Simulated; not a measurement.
input.yaml

```yaml
crystal:
  lattice:
    - [3.0108001229, 0.0, 0.0]
    - [-1.5054000615, 2.6074293922, 0.0]
    - [0.0, 0.0, 4.0905601031]
  atoms:
    - { symbol: Cr, position: [0.3333333333, 0.6666666667, 0.25], spin: 3.096 }
    - { symbol: Cr, position: [0.6666666667, 0.3333333333, 0.75], spin: -3.096 }
hamiltonian:
  xc: r2scan
  pseudopotentials:
    kind: paw
    paw:
      Cr: "pseudopotentials/Cr.paw"
basis:
  ecutwfc: 500
  fft_grid_basis: typed
kpoints:
  mp_grid: { grid: [14, 14, 9], shift: [0, 0, 0] }
magnetization:
  spin_polarized: true
scf:
  occupations: { method: fermi_dirac, width: 0.05 }
  lower_state_search: "off"
output:
  stress: true
  write_density: true
  write_potential: true
  elf: true
  volumetric_format: npy
```

Terminal output

```
Engine: dft, x86_64-unknown-linux-gnu
Pseudopotentials: kind: paw
Pseudopotential: Cr, paw, valence charge 14, recommended cutoff 500 eV (meta_gga) 
Functional definition: r2SCAN
  parameter k0 = 0.174
  parameter k1 = 0.065
  parameter a1 = 4.9479
  exchange = r2scan_x(k0 = k0, k1 = k1, a1 = a1)
  correlation = r2scan_c
Crystal: 2 atoms, lattice volume = 32.113 Å³
Basis set: ecut = 500 eV, 807 PW (Γ), exchange–correlation on 96×96×120 points (64 copies of the dense FFT grid, shifted against one another)
Bands: 22, of which v1, the nominal top of the filled ones, is band 14 counted from 1 (13 counted from 0)
Symmetry: 12 space group operations
Space group: P-6m2 (ITA 187), of the structure as read, at distance tolerance 3.2e-5 Å
Magnetic group: BNS 194.267 (UNI 1497), of the structure as read, at distance tolerance 3.2e-5 Å
k-points: 120 of 1764 (time reversal used)
Non-local potential: Cr, projectors of the file, l = 0: 3, l = 1: 2, l = 2: 3, l = 3: 1
PAW form: soft (Blöchl's): semilocal exchange-correlation on the pseudo side does not see the compensation charge
PAW frozen core: Cr, regenerated for the run's functional (the file was generated under x = pbe(κ = 0.804, μ = 0.2195149727645171), c = pbe(β = 0.06672455060314922))
PAW one-centre angular grid: Cr, 590 points (default); XC on 160 Gauss nodes
Initial density: superposition of atomic densities (chi_scale 0.1, normalization cell)
Starting moments: Σ|m| = 6.192 μB on 2 of 2 sites
Starting magnetic order: antiferromagnet; an inversion exchanges its spin sublattices: spin-degenerate at every k-point
Initial wavefunctions: pseudopotential atomic-orbital guess
Functional: x = r2scan, c = r2scan; τ floored in thin density (d = 2e-4 eV/Å³)
SCF iter   1: F=-6759.376434 eV  HF=-6765.784065 eV  |F-HF|=6.41e0  |Δ(HF+E_count)|=         —  Δρ=8.66e-2 (↑8.66e-2 ↓8.66e-2)  dr2=8.48e0  dr2_τ=3.70e-2  dr2_m=1.18e-1  M=-0.000 μB ∫|m|=5.278 μB  β_m=0.30  ethr=3.10e-3  ⟨swp⟩=3.8  Hψ=19909  notcnv=0
SCF iter   2: F=-6763.512373 eV  HF=-6764.097422 eV  |F-HF|=5.85e-1  |Δ(HF+E_count)|=    1.69e0  Δρ=3.88e-2 (↑3.88e-2 ↓3.88e-2)  dr2=1.60e0  dr2_τ=1.64e-2  dr2_m=9.49e-2  M=-0.000 μB ∫|m|=5.958 μB  β_m=0.30  ethr=3.10e-3  ⟨swp⟩=2.0  Hψ=12496  notcnv=0  defer=434
Mixer restart at iter 2: flushing history
spin-set hold released at iteration 2 (the charge has settled, or the pull on large starting moments outlasts its swing): the magnetisation degrees of freedom join the quasi-Newton model from the next iteration; the mixer history was flushed
SCF iter   3: F=-6764.261276 eV  HF=-6764.118940 eV  |F-HF|=1.42e-1  |Δ(HF+E_count)|=   2.15e-2  Δρ=3.86e-2 (↑3.86e-2 ↓3.86e-2)  dr2=1.01e-1  dr2_τ=1.31e-2  dr2_m=3.92e-1  M=0.000 μB ∫|m|=6.452 μB  β_m=0.30  ethr=3.10e-3  ⟨swp⟩=2.3  Hψ=10318  notcnv=0  defer=432  κ⁻¹=1.0e0(r=1)
SCF iter   4: F=-6764.305499 eV  HF=-6764.206457 eV  |F-HF|=9.90e-2  |Δ(HF+E_count)|=   8.75e-2  Δρ=3.25e-2 (↑3.25e-2 ↓3.25e-2)  dr2=4.68e-2  dr2_τ=6.97e-3  dr2_m=2.87e-1  M=-0.000 μB ∫|m|=6.585 μB  β_m=0.30  ethr=3.59e-4  ⟨swp⟩=2.0  Hψ=8134  notcnv=0  defer=432  κ⁻¹=1.5e-2(r=2)
SCF iter   5: F=-6764.385574 eV  HF=-6764.388460 eV  |F-HF|=2.89e-3  |Δ(HF+E_count)|=   1.82e-1  Δρ=1.21e-2 (↑1.21e-2 ↓1.20e-2)  dr2=3.56e-2  dr2_τ=8.55e-4  dr2_m=3.51e-2  M=0.001 μB ∫|m|=7.108 μB  β_m=0.30  ethr=1.67e-4  ⟨swp⟩=2.9  Hψ=11398  notcnv=0  defer=432  κ⁻¹=1.3e-3(r=3)
SCF iter   6: F=-6764.394704 eV  HF=-6764.392416 eV  |F-HF|=2.29e-3  |Δ(HF+E_count)|=   3.96e-3  Δρ=5.51e-3 (↑5.03e-3 ↓5.51e-3)  dr2=3.71e-3  dr2_τ=3.04e-4  dr2_m=6.27e-3  M=-0.003 μB ∫|m|=7.120 μB  β_m=0.30  ethr=1.27e-4  ⟨swp⟩=2.3  Hψ=9612  notcnv=0  defer=442  κ⁻¹=1.2e-3(r=4)
SCF iter   7: F=-6764.386467 eV  HF=-6764.399821 eV  |F-HF|=1.34e-2  |Δ(HF+E_count)|=   7.40e-3  Δρ=4.92e-3 (↑4.92e-3 ↓1.98e-3)  dr2=1.56e-2  dr2_τ=1.18e-4  dr2_m=1.63e-3  M=0.022 μB ∫|m|=7.229 μB  β_m=0.30  ethr=1.32e-5  ⟨swp⟩=2.6  Hψ=10768  notcnv=0  defer=470  κ⁻¹=1.2e-3(r=5)
SCF iter   8: F=-6764.399919 eV  HF=-6764.399542 eV  |F-HF|=3.77e-4  |Δ(HF+E_count)|=   2.79e-4  Δρ=1.21e-3 (↑1.20e-3 ↓1.21e-3)  dr2=3.92e-4  dr2_τ=6.46e-6  dr2_m=3.14e-4  M=-0.000 μB ∫|m|=7.247 μB  β_m=0.30  ethr=1.32e-5  ⟨swp⟩=2.1  Hψ=7247  notcnv=0  defer=470  κ⁻¹=2.8e-5(r=6)
SCF iter   9: F=-6764.400480 eV  HF=-6764.400029 eV  |F-HF|=4.51e-4  |Δ(HF+E_count)|=   4.87e-4  Δρ=5.53e-4 (↑5.50e-4 ↓5.53e-4)  dr2=3.78e-5  dr2_τ=2.70e-6  dr2_m=7.23e-5  M=-0.000 μB ∫|m|=7.251 μB  β_m=0.30  ethr=1.40e-6  ⟨swp⟩=3.0  Hψ=9447  notcnv=0  defer=470  κ⁻¹=5.3e-6(r=7)
SCF iter  10: F=-6764.400814 eV  HF=-6764.400766 eV  |F-HF|=4.87e-5  |Δ(HF+E_count)|=   7.37e-4  Δρ=3.19e-4 (↑3.19e-4 ↓3.15e-4)  dr2=2.65e-5  dr2_τ=6.09e-7  dr2_m=2.31e-5  M=-0.000 μB ∫|m|=7.273 μB  β_m=0.30  ethr=1.35e-7  ⟨swp⟩=2.9  Hψ=9028  notcnv=0  defer=470  κ⁻¹=6.5e-7(r=8)
SCF iter  11: F=-6764.400859 eV  HF=-6764.400840 eV  |F-HF|=1.89e-5  |Δ(HF+E_count)|=   7.41e-5  Δρ=1.77e-4 (↑1.77e-4 ↓1.69e-4)  dr2=1.31e-5  dr2_τ=2.35e-7  dr2_m=5.54e-6  M=0.000 μB ∫|m|=7.279 μB  β_m=0.30  ethr=9.48e-8  ⟨swp⟩=2.2  Hψ=6780  notcnv=0  defer=470  κ⁻¹=1.3e-6(r=8)
SCF iter  12: F=-6764.400880 eV  HF=-6764.400880 eV  |F-HF|=5.47e-7  |Δ(HF+E_count)|=   4.00e-5  Δρ=2.98e-5 (↑2.98e-5 ↓2.77e-5)  dr2=6.45e-8  dr2_τ=1.07e-8  dr2_m=2.18e-7  M=0.000 μB ∫|m|=7.283 μB  β_m=0.30  ethr=3.57e-10  ⟨swp⟩=10.0  Hψ=36993  notcnv=0  κ⁻¹=9.1e-8(r=8)
SCF iter  13: F=-6764.400880 eV  HF=-6764.400880 eV  |F-HF|=2.46e-7  |Δ(HF+E_count)|=   5.35e-7  Δρ=1.27e-5 (↑1.27e-5 ↓1.27e-5)  dr2=3.40e-8  dr2_τ=1.19e-9  dr2_m=3.44e-8  M=-0.000 μB ∫|m|=7.284 μB  ethr=2.30e-10  ⟨swp⟩=8.2  Hψ=28144  notcnv=0
SCF 1 converged in 13 iterations: F = -6764.400880 eV  dr2 = 3.40e-8
this state was not tested for a lower state beside it, because the mixer in use, unlike msr1, does not test its closes by its own steps (another_mixer; see scf.mixing.algorithm and scf.lower_state_search)
SCF converged after 13 iterations
Magnetization: -0.0000 μB (14.0000 up, 14.0000 down)
Absolute magnetization: 7.2838 μB (∫|ρ↑−ρ↓|, with the PAW one-centre terms)
Spin contamination: 3.3156 ħ² per cell (⟨S²⟩ above its minimum at these occupations)
Per-site moments (μB) at R_I (Å): [(3.335703299582298, 1.1072232774940471), (-3.335709123674773, 1.1072232774940471)]
Free energy (F): -6764.400880 eV
Harris-Foulkes:  -6764.400880 eV  (|F-HF|=2.46e-7)
Internal energy: -6764.387383 eV  (E = F + TS)
E sigma→0 (E₀):  -6764.394132 eV
Entropy (-TS):   -0.013498 eV (-6.749 meV/atom)
Fermi energy:    13.508516 eV
--- Per-component energies (eV) ---
  E_band       = -468.914547
  E_kinetic    = 682.556667
  E_local      = -2979.328965  (includes V_loc(G=0)·N_el)
  E_nonlocal   = 169.159973
  E_hartree    = 1268.109835
  E_xc         = -271.215147
  E_vxc        = -395.167522  (∫ρ·V_xc dr)
  E_paw        = -2414.464238  (= ΣΔE_a)
  E_vpaw       = -508.006966  (= ΣTr[D̂ρ^β])
  E_aug_tail   = 0.000469  (compensation charges beyond the density's cutoff)
  E_vtau       = 25.658943  (kinetic-family band-sum trace: ∫τ·v_τ [+ j·A + Jᵃ·Aᵃ] dr)
  E_ewald      = -3218.661322
  E_core_change = -0.544655  (= ΣΔE_core)
  E_smearing   = -0.013498  (= −TS)
  E_closure    = -0.000000  (closes the sum)
  Σ components = -6764.400880   (vs F -6764.400880, Δ=0.00e0)
--- Stress (GPa, compression-positive) ---
       -4.158506      -0.000000       0.000000
       -0.000000      -4.158506       0.000000
        0.000000       0.000000      -5.038856
  P = ⅓ Tr σ = -4.4520 GPa (-44.520 kbar)
--- Band table (eV; the first three rows and the last of 240) ---
  k-point 0 ↑: bands = ["-62.3034", "-57.8959", "-32.4893", "-32.3972", "-32.3972", "-28.1179", "-27.9243", "-27.9243", "5.9956", "10.1013", "11.8759", "11.8759", "12.3771", "12.3771", "15.0767", "15.1418", "15.8951", "15.8951", "17.1405", "17.1405", "22.7480", "29.0844"]
  k-point 1 ↑: bands = ["-62.3033", "-57.8960", "-32.4882", "-32.3972", "-32.3972", "-28.1202", "-27.9244", "-27.9244", "6.1245", "10.0931", "11.8531", "11.8531", "12.3706", "12.3706", "14.3357", "15.4551", "15.9292", "15.9292", "17.1560", "17.1560", "23.3551", "29.0199"]
  k-point 2 ↑: bands = ["-62.3032", "-57.8962", "-32.4853", "-32.3970", "-32.3970", "-28.1261", "-27.9246", "-27.9246", "6.4998", "10.0202", "11.8060", "11.8060", "12.3411", "12.3411", "13.3232", "15.5195", "16.0328", "16.0328", "17.1795", "17.1795", "24.8786", "28.8937"]
  k-point 119 ↓: bands = ["-62.2853", "-57.8777", "-32.5036", "-32.4817", "-32.4655", "-28.1052", "-28.0365", "-28.0151", "10.7280", "10.9417", "11.1265", "11.4155", "11.8332", "13.6054", "14.5828", "14.9726", "15.6214", "16.8102", "17.7040", "19.7333", "20.5531", "21.6470"]
```

Command:

```sh
dft run input.yaml --threads 1 --pin off --max-ram 3584MiB --backend cpu --events-out ev --progress --plain --runs-dir out
```

On 1 thread of Intel(R) Xeon(R) Platinum 8259CL CPU @ 2.50GHz (Skylake/Cascade Lake) (shared host) this took about 69 s of wall time and 69 s of CPU time.
